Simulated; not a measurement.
Structure optimisation: iron, fcc

Computed with DFT, BLYP, plane waves (420 eV) with PAW, scalar-relativistic. (PAW data from PBE, frozen cores regenerated.)

k-point mesh 15×15×15, Fermi-Dirac smearing 0.1 eV, no spin polarisation. Cell and atoms relax.

Starting structure:

```
Fe
1.0
     0.00000    1.80578    1.80578
     1.80578    0.00000    1.80578
     1.80578    1.80578    0.00000
Fe
1
Direct
  0.00000 0.00000 0.00000
```

Q: What cell does the relaxation end in?

A: Fm-3m with a = 3.497 Å; 10.69 Å³ per atom against 11.78 at the start (-9.2 %).

Q: How much energy does the relaxation gain?

A: 71.9 meV per atom.

Spin polarisation is off here; a magnetic state may lie lower.

Timing: the BLYP relaxation behind this took 6.1 s of wall time on 2 threads (processor not recorded). The program was a development build.
